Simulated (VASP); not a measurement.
# CdO2 (P6_3/mmc) in VASP: a series of runs

Runs on CdO2. Level: PBE. Tasks: single point, relaxation of cell and atoms.

Program: VASP 6.6.1. These are calculated values, not measurements. Logs are shortened: lines on timing, memory, paths and dates and some standing lists are left out, and cuts for length are marked.

## 1. Starting point

The structure is hexagonal, space group P6_3/mmc (No. 194). The conventional cell has a = 3.736 Å, b = 3.736 Å, c = 8.037 Å, α = 90.00°, β = 90.00°, γ = 120.00°. Around Cd (site symmetry -6m2) lie 6 O at 2.30 Å. O (site symmetry 3m) is surrounded by 1 O at 1.62 Å.

The cell was built by a generator and needn't be a form met in nature.

## 2. Single point, PBE

Input file INCAR:

```
SYSTEM = CdO2
PREC = Accurate ; ENCUT = 520
EDIFF = 1E-7 ; ISMEAR = 0
SIGMA = 0.1 ; LREAL = .False.
LASPH = .True. ; NELM = 100
ALGO = Fast ; ISIF = 2
LWAVE = .False. ; LCHARG = .False.
GGA = PE ; NBANDS = 33
```

Input file KPOINTS:

```
regular mesh
0
Gamma
  9 9 2
  0 0 0
```

Input file POSCAR:

```
CdO2
1.0
    3.7362922592      0.0000000000      0.0000000000
   -1.8681461296      3.2357240124      0.0000000000
    0.0000000000      0.0000000000      8.0369394479
Cd O
2 4
Direct
    0.3333333333      0.6666666667      0.2500000000
    0.6666666667      0.3333333333      0.7500000000
    0.3333333333      0.6666666667      0.6491971630
    0.6666666667      0.3333333333      0.1491971630
    0.3333333333      0.6666666667      0.8508028370
    0.6666666667      0.3333333333      0.3508028370
```

Potentials or basis: VASP PAW PBE potentials, release 64 (Cd, O).

On the command line:

```sh
$ cat potpaw_PBE.64/Cd/POTCAR potpaw_PBE.64/O/POTCAR > POTCAR
$ mpirun -np 1 vasp_std > vasp.out
```

OUTCAR:

```text
SYSTEM = CdO2
   PREC = Accurate
   ENCUT = 520
   EDIFF = 1E-7
   ISMEAR = 0
   LREAL = .False.
   LASPH = .True.
   NELM = 100
   ISIF = 2
   GGA = PE

 ion  position               nearest neighbor table
   1  0.333  0.667  0.250-   4 2.30   6 2.30   4 2.30   6 2.30   4 2.30   6 2.30
   2  0.667  0.333  0.750-   3 2.30   5 2.30   3 2.30   5 2.30   3 2.30   5 2.30
   3  0.333  0.667  0.649-   5 1.62   2 2.30   2 2.30   2 2.30
   4  0.667  0.333  0.149-   6 1.62   1 2.30   1 2.30   1 2.30
   5  0.333  0.667  0.851-   3 1.62   2 2.30   2 2.30   2 2.30
   6  0.667  0.333  0.351-   4 1.62   1 2.30   1 2.30   1 2.30

  LATTYP: Found a hexagonal cell.
 ALAT       =     3.7362922592
 C/A-ratio  =     2.1510467839

  Lattice vectors:

 A1 = (   3.7362922592,   0.0000000000,   0.0000000000)
 A2 = (  -1.8681461296,   3.2357240124,   0.0000000000)
 A3 = (   0.0000000000,   0.0000000000,   8.0369394479)

Analysis of symmetry for initial positions (statically):
=====================================================================
 Subroutine PRICEL returns:
 Original cell was already a primitive cell.

 Routine SETGRP: Setting up the symmetry group for a
 hexagonal supercell.

 Subroutine GETGRP returns: Found 24 space group operations
 (whereof 12 operations were pure point group operations)
 out of a pool of 24 trial point group operations.

The static configuration has the point symmetry D_3d.
 The point group associated with its full space group is D_6h.

Analysis of symmetry for dynamics (positions and initial velocities):
=====================================================================
 Subroutine PRICEL returns:
 Original cell was already a primitive cell.

 Routine SETGRP: Setting up the symmetry group for a
 hexagonal supercell.

 Subroutine GETGRP returns: Found 24 space group operations
 (whereof 12 operations were pure point group operations)
 out of a pool of 24 trial point group operations.

The dynamic configuration has the point symmetry D_3d.
 The point group associated with its full space group is D_6h.

 Subroutine INISYM returns: Found 24 space group operations
 (whereof 12 operations are pure point group operations),
 and found     1 'primitive' translations

----------------------------------------------------------------------------------------

                                     Primitive cell

  volume of cell :      97.1635

  direct lattice vectors                    reciprocal lattice vectors
     3.736292259  0.000000000  0.000000000     0.267645016  0.154524922  0.000000000
    -1.868146130  3.235724012  0.000000000     0.000000000  0.309049844  0.000000000
     0.000000000  0.000000000  8.036939448     0.000000000  0.000000000  0.124425474

  length of vectors
     3.736292259  3.736292259  8.036939448     0.309049844  0.309049844  0.124425474

  position of ions in fractional coordinates (direct lattice)
     0.333333333  0.666666667  0.250000000
     0.666666667  0.333333333  0.750000000
     0.333333333  0.666666667  0.649197163
     0.666666667  0.333333333  0.149197163
     0.333333333  0.666666667  0.850802837
     0.666666667  0.333333333  0.350802837

  ion indices of the primitive-cell ions
   primitive index   ion index
                 1           1
                 2           2
                 3           3
                 4           4
                 5           5
                 6           6

----------------------------------------------------------------------------------------

 KPOINTS: regular mesh

Automatic generation of k-mesh.
 Grid dimensions read from file:
 generate k-points for:    9    9    2

 Generating k-lattice:

  Cartesian coordinates                     Fractional coordinates (reciprocal lattice)
     0.029738335  0.017169436  0.000000000     0.111111111 -0.000000000  0.000000000
     0.000000000  0.034338872  0.000000000     0.000000000  0.111111111  0.000000000
     0.000000000  0.000000000  0.062212737     0.000000000  0.000000000  0.500000000

  Length of vectors
     0.034338872  0.034338872  0.062212737

  Shift w.r.t. Gamma in fractional coordinates (k-lattice)
     0.000000000  0.000000000  0.000000000

 Subroutine IBZKPT returns following result:
 ===========================================

 Found     24 irreducible k-points:

 Following reciprocal coordinates:
            Coordinates               Weight
  0.000000  0.000000  0.000000      1.000000
  0.111111 -0.000000  0.000000      6.000000
  0.222222  0.000000  0.000000      6.000000
  0.333333 -0.000000  0.000000      6.000000
  0.444444  0.000000  0.000000      6.000000
  0.111111  0.111111  0.000000      6.000000
[... 16 lines left out ...]
  0.333333  0.222222  0.500000     12.000000
  0.333333  0.333333  0.500000      2.000000
   k-points           NKPTS =     24   k-points in BZ     NKDIM =     24   number of bands    NBANDS=     33
   number of dos      NEDOS =    301   number of ions     NIONS =      6
[... 39 lines left out ...]
  Thomas-Fermi vector in A             =   2.425759
   LORBIT       =      0    0 simple, 1 ext, 2 COOP (PROOUT), +10 PAW based schemes
   GGA     = PE    functional components
   LHFCALC =     F    Hartree Fock is set to
   AEXX    =    0.0000 exact exchange contribution
   IVDW    =     0    specifies the selected vdW correction
   LEPSILON=     F    determine dielectric tensor
   LRPA    =     F    only Hartree local field effects (RPA)
 non-spin polarized calculation
 RMM-DIIS sequential band-by-band and
 Gauss-broadening in eV      SIGMA  =   0.10
  energy-cutoff  :      520.00
  volume of cell :       97.16
 maximum number of plane-waves:      2634
 NGX is ok and might be reduce to    28
   NGX = 13   NGY = 13   NGZ = 29

 number of electron      47.9999995 magnetization

 Free energy of the ion-electron system (eV)
  ---------------------------------------------------
  ext. energy  EPLUGINS =         0.00000000
  ---------------------------------------------------
  free energy    TOTEN  =       -22.27813653 eV

  energy without entropy =      -22.27812704  energy(sigma->0) =      -22.27813178

 E-fermi :   0.3529     XC(G=0):  -9.2769

 val. band max:        0.0812186879   @ k =   0.4444   0.1111   0.0000
 cond. band min:       0.5784562404   @ k =   0.0000   0.0000   0.5000
 fundamental gap:      0.4972375526
 Fermi energy:         0.3528726773

 k-point     1 :       0.0000    0.0000    0.0000
  band No.  band energies     occupation
      1     -20.0657      2.00000
      2     -19.9597      2.00000
      3     -15.1017      2.00000
      4     -14.7478      2.00000
      5      -7.8113      2.00000
      6      -7.8113      2.00000
[... 25 lines left out ...]
     32      10.5008      0.00000
     33      11.2823      0.00000

 k-point     2 :       0.1111   -0.0000    0.0000
  band No.  band energies     occupation
      1     -20.0469      2.00000
      2     -19.9465      2.00000
      3     -15.0935      2.00000
      4     -14.7596      2.00000
      5      -7.7778      2.00000
      6      -7.7689      2.00000
[... 25 lines left out ...]
     32      10.2398      0.00000
     33      10.7322      0.00000

 k-point     3 :       0.2222    0.0000    0.0000
  band No.  band energies     occupation
      1     -19.9984      2.00000
      2     -19.9138      2.00000
      3     -15.0695      2.00000
      4     -14.7920      2.00000
      5      -7.6654      2.00000
      6      -7.6448      2.00000
[... 25 lines left out ...]
     32       9.0257      0.00000
     33      11.4578      0.00000

 k-point     4 :       0.3333   -0.0000    0.0000
  band No.  band energies     occupation
      1     -19.9408      2.00000
      2     -19.8794      2.00000
      3     -15.0339      2.00000
      4     -14.8365      2.00000
      5      -7.4455      2.00000
      6      -7.4193      2.00000
[... 673 lines left out ...]
     32       8.6001      0.00000
     33      11.0728      0.00000

 k-point    23 :       0.3333    0.2222    0.5000
  band No.  band energies     occupation
      1     -19.8675      2.00000
      2     -19.8675      2.00000
      3     -14.9400      2.00000
      4     -14.9400      2.00000
      5      -7.2034      2.00000
      6      -7.2034      2.00000
[... 25 lines left out ...]
     32       8.9610      0.00000
     33      10.6407      0.00000

 k-point    24 :       0.3333    0.3333    0.5000
  band No.  band energies     occupation
      1     -19.8597      2.00000
      2     -19.8597      2.00000
      3     -14.9403      2.00000
      4     -14.9403      2.00000
      5      -7.2352      2.00000
      6      -7.2352      2.00000
[... 25 lines left out ...]
     32       8.8857      0.00000
     33      10.6237      0.00000

------------------------ aborting loop because EDIFF is reached ----------------------------------------

  FORCE on cell =-STRESS in cart. coord.  units (eV):
  Direction    XX          YY          ZZ          XY          YZ          ZX
  --------------------------------------------------------------------------------------
  -------------------------------------------------------------------------------------
  Total        0.6024673      0.6024673      0.3652738      0.0000000     -0.0000000      0.0000000
  in kB        9.9343867      9.9343867      6.0231838      0.0000000     -0.0000000      0.0000000
  external PRESSURE =       8.6306524 kB  Pullay stress =       0.0000000 kB

 VOLUME and BASIS-vectors are now :
 -----------------------------------------------------------------------------
  energy-cutoff  :      520.00
  volume of cell :       97.16
      direct lattice vectors                 reciprocal lattice vectors
     3.736292259  0.000000000  0.000000000     0.267645016  0.154524922  0.000000000
    -1.868146130  3.235724012  0.000000000     0.000000000  0.309049844  0.000000000
     0.000000000  0.000000000  8.036939448     0.000000000  0.000000000  0.124425474

 POSITION                                       TOTAL-FORCE (eV/Angst)
 -----------------------------------------------------------------------------------
     -0.00000      2.15715      2.00923         0.000000     -0.000000      0.000000
      1.86815      1.07857      6.02770        -0.000000      0.000000      0.000000
     -0.00000      2.15715      5.21756        -0.000000      0.000000     -0.143557
      1.86815      1.07857      1.19909         0.000000     -0.000000     -0.143557
     -0.00000      2.15715      6.83785        -0.000000      0.000000      0.143557
      1.86815      1.07857      2.81938         0.000000      0.000000      0.143557
 -----------------------------------------------------------------------------------
    total drift:                               -0.000000      0.000000     -0.000000

  FREE ENERGIE OF THE ION-ELECTRON SYSTEM (eV)
  ---------------------------------------------------
  free  energy   TOTEN  =       -22.2781365311 eV

  energy  without entropy=      -22.2781270360  energy(sigma->0) =      -22.27813178
```

Run time: 63 s. Hardware: 1 thread of Intel Xeon Platinum 8559C (Emerald Rapids), shared host; peak memory 0.23 GiB.

Results:

| Quantity | Value |
| --- | --- |
| Free energy | -22.2781 eV |
| Pressure | 0.9 GPa |
| Largest force | 0.144 eV/Å |
| Band gap on the k mesh | 0.50 eV, indirect (least direct gap 0.81 eV) |

Forces on the atoms (eV/Å):
```
Cd   0.000  0.000  0.000
Cd   0.000  0.000  0.000
O    0.000  0.000 -0.144
O    0.000  0.000 -0.144
O    0.000  0.000  0.144
O    0.000  0.000  0.144
```

Stress tensor (GPa, compression positive):
```
0.99 0.00 0.00
0.00 0.99 0.00
0.00 0.00 0.60
```

Caveat: an odd mesh through Γ misses points on the zone boundary, where band edges often lie.

## 3. Relaxation of cell and atoms, PBE

This run uses another cell than the first one, of 12.76 Å³/atom, 0.788 times its volume.

Input file INCAR:

```
PREC = Accurate
ENCUT = 600
EDIFF = 1E-6
ISMEAR = 0
SIGMA = 0.1
LREAL = F
LASPH = T
NELM = 100
ALGO = Normal
ISIF = 3
LWAVE = F
LCHARG = F
GGA = PE
IBRION = 2
NSW = 90
EDIFFG = -0.04
```

Input file KPOINTS:

```
Automatic mesh
0
Gamma
  9 9 2
```

Input file POSCAR:

```
CdO2
1.0
    2.8329380731      0.0000000000      0.0000000000
   -1.4164690366      2.4533963387      0.0000000000
    0.0000000000      0.0000000000     11.0189674031
Cd O
2 4
Direct
    0.3333333333      0.6666666667      0.2500000000
    0.6666666667      0.3333333333      0.7500000000
    0.3333333333      0.6666666667      0.6275000000
    0.6666666667      0.3333333333      0.1275000000
    0.3333333333      0.6666666667      0.8725000000
    0.6666666667      0.3333333333      0.3725000000
```

Potentials or basis: VASP PAW PBE potentials, release 64 (Cd, O).

On the command line:

```sh
$ cat potpaw_PBE.64/Cd/POTCAR potpaw_PBE.64/O/POTCAR > POTCAR
$ mpirun -np 1 vasp_std > vasp.out
```

Run time: 12 min. Hardware: 1 thread of Intel Xeon Platinum 8559C (Emerald Rapids), shared host; peak memory 0.26 GiB.

The run converged. Its results:

- Free energy: -21.7503 eV
- Relaxed volume: 15.28 Å³/atom
- Relaxed cell: a = 3.655 Å, b = 3.655 Å, c = 7.923 Å, α = 90.00°, β = 90.00°, γ = 120.00°
- Space group after relaxing (to 0.05 Å): P6_3/mmc (No. 194)
- Energy gained by relaxing: 838.0 meV/atom
- Ionic steps: 24
- Pressure after relaxing: 0.1 GPa
- Largest force after relaxing: 0.038 eV/Å
- Band gap on the k mesh: 0.65 eV, indirect (least direct gap 1.04 eV)

Forces in eV/Å, atoms in the order of the input:
```
Cd   0.000  0.000  0.000
Cd   0.000  0.000  0.000
O    0.000  0.000  0.038
O    0.000  0.000  0.038
O    0.000  0.000 -0.038
O    0.000  0.000 -0.038
```

Stress tensor (GPa, compression positive):
```
 0.22  0.00  0.00
 0.00  0.22  0.00
 0.00  0.00 -0.03
```

Step by step:
```csv
step,energy change (eV),largest force (eV/Å),pressure (GPa),volume (Å³)
1,0.0000,1.2594,30.70,76.59
2,-1.3057,1.6606,-8.95,106.76
3,-1.6736,1.0160,-0.98,94.47
4,-2.2103,0.7649,-0.73,95.67
5,-3.6332,1.0994,0.41,97.06
6,7.7850,34.7468,39.96,87.95
7,-3.3697,1.2001,-5.70,96.98
8,-3.9580,1.6786,-6.12,96.52
9,-4.7196,0.4248,-7.82,93.60
10,-4.6439,1.6499,-7.95,95.40
11,-4.8290,0.9772,-8.37,94.59
12,-3.9857,5.2987,11.43,85.20
13,-4.9501,0.0447,-4.18,91.64
14,-4.9504,0.0925,-4.02,91.54
15,-5.0037,0.1750,2.00,88.00
16,-5.0178,0.1120,0.00,89.11
17,-5.0191,0.0157,0.39,89.11
18,-5.0193,0.0220,0.55,89.11
19,-5.0202,0.0238,0.45,89.32
20,-5.0227,0.0307,0.17,89.95
21,-5.0252,0.0489,-0.32,91.20
22,-5.0269,0.0166,-0.13,91.36
23,-5.0280,0.0452,0.20,91.70
24,-5.0280,0.0376,0.14,91.66
```

Final structure:
```
Cd O
1.0
     3.65502    0.00000    0.00000
    -1.82751    3.16534    0.00000
     0.00000    0.00000    7.92261
Cd O
2 4
Direct
  0.33333 0.66667 0.25000
  0.66667 0.33333 0.75000
  0.33333 0.66667 0.64602
  0.66667 0.33333 0.14602
  0.33333 0.66667 0.85398
  0.66667 0.33333 0.35398
```

Levels at points of the mesh, in eV from the valence-band top:
```tsv
k point	band 20	band 21	band 22	band 23	band 24	band 25	band 26	band 27	band 28
(0.00, 0.00, 0.00)	-2.01	-0.48	-0.48	-0.32	-0.32	0.87	1.19	1.37	2.86
(0.00, 0.00, 0.50)	-2.10	-0.40	-0.40	-0.40	-0.40	0.65	0.65	2.78	2.78
```

Caveat: the volume moved by over 15 % at a fixed basis, so the end points are rough; an odd mesh through Γ misses points on the zone boundary, where band edges often lie. As with any semilocal functional, this PBE gap is likely too small.

## 4. Single point, PBE

Input file INCAR:

```
SYSTEM = CdO2
  PREC = Accurate
  ENCUT = 520
  EDIFF = 1E-6
  ISMEAR = 0
  SIGMA = 0.02
  LREAL = .FALSE.
  LASPH = .TRUE.
  NELM = 100
  ALGO = Fast
  ISIF = 2
  LWAVE = .FALSE.
  LCHARG = .FALSE.
  GGA = PE
  NBANDS = 33
```

Input file KPOINTS:

```
Automatic mesh
0
G
  12 12 6
  0 0 0
```

Input file POSCAR:

```
CdO2
1.0
    3.7353175676      0.0000000000      0.0000000000
   -1.8676587838      3.2348799047      0.0000000000
    0.0000000000      0.0000000000      8.0355353590
Cd O
2 4
Direct
    0.3333333333      0.6666666667      0.2500000000
    0.6666666667      0.3333333333      0.7500000000
    0.3333333333      0.6666666667      0.6491876896
    0.6666666667      0.3333333333      0.1491876896
    0.3333333333      0.6666666667      0.8508123104
    0.6666666667      0.3333333333      0.3508123104
```

On the command line:

```sh
$ cat potpaw_PBE.64/Cd/POTCAR potpaw_PBE.64/O/POTCAR > POTCAR
$ mpirun -np 1 vasp_std > vasp.out
```

Wall time 2.6 min (1 thread of Intel Xeon Platinum 8559C (Emerald Rapids), shared host); peak memory 0.33 GiB.

It converged, with:

```yaml
Free_energy: -22.2778 eV
Pressure: 0.9 GPa
Largest_force: 0.147 eV/Å
Band_gap_on_the_k_mesh: 0.49 eV, indirect (least direct gap 0.80 eV)
```

Forces in eV/Å, atoms in the order of the input:
```
Cd   0.000  0.000  0.000
Cd   0.000  0.000  0.000
O    0.000  0.000 -0.147
O    0.000  0.000 -0.147
O    0.000  0.000  0.147
O    0.000  0.000  0.147
```

Stress tensor (GPa, compression positive):
```
1.09 0.00 0.00
0.00 1.09 0.00
0.00 0.00 0.64
```

Levels at points of the mesh, in eV from the valence-band top:
| k point | band 20 | band 21 | band 22 | band 23 | band 24 | band 25 | band 26 | band 27 | band 28 | band 29 |
| --- | --- | --- | --- | --- | --- | --- | --- | --- | --- | --- |
| (0.00, 0.00, 0.00) | -2.24 | -0.39 | -0.39 | -0.24 | -0.24 | 0.61 | 1.05 | 1.53 | 3.25 | 6.18 |
| (0.50, 0.00, 0.00) | -3.41 | -1.47 | -1.17 | -0.31 | 0.00 | 2.53 | 3.00 | 4.54 | 4.65 | 6.38 |
| (0.00, 0.00, 0.50) | -2.32 | -0.31 | -0.31 | -0.31 | -0.31 | 0.49 | 0.49 | 3.03 | 3.03 | 6.46 |
| (0.50, 0.00, 0.50) | -3.54 | -1.21 | -1.21 | -0.15 | -0.15 | 2.67 | 2.67 | 4.82 | 4.82 | 6.69 |

## 5. The runs side by side

| task | cell | k mesh | cutoff (eV) | smearing | gap on the mesh (eV) | pressure (GPa) | largest force (eV/Å) |
| --- | --- | --- | --- | --- | --- | --- | --- |
| single point | P6_3/mmc, 16.19 Å³/atom | 9 × 9 × 2 | 520 | gaussian 0.1 eV | 0.50 | 0.9 | 0.14 |
| relaxation of cell and atoms | relaxed | 9 × 9 × 2 | 600 | gaussian 0.1 eV | 0.65 | 0.1 | 0.04 |
| single point | P6_3/mmc, 16.18 Å³/atom | 12 × 12 × 6 | 520 | gaussian 0.02 eV | 0.49 | 0.9 | 0.15 |

Alike in all rows: level PBE; potentials or basis VASP PAW PBE potentials, release 64 (Cd, O); no spin polarisation.

Caveats: an odd mesh through Γ misses points on the zone boundary, where band edges often lie (some runs); the volume moved by over 15 % at a fixed basis, so the end points are rough (some runs).

Absolute energies hang on the potentials; compare differences alone.
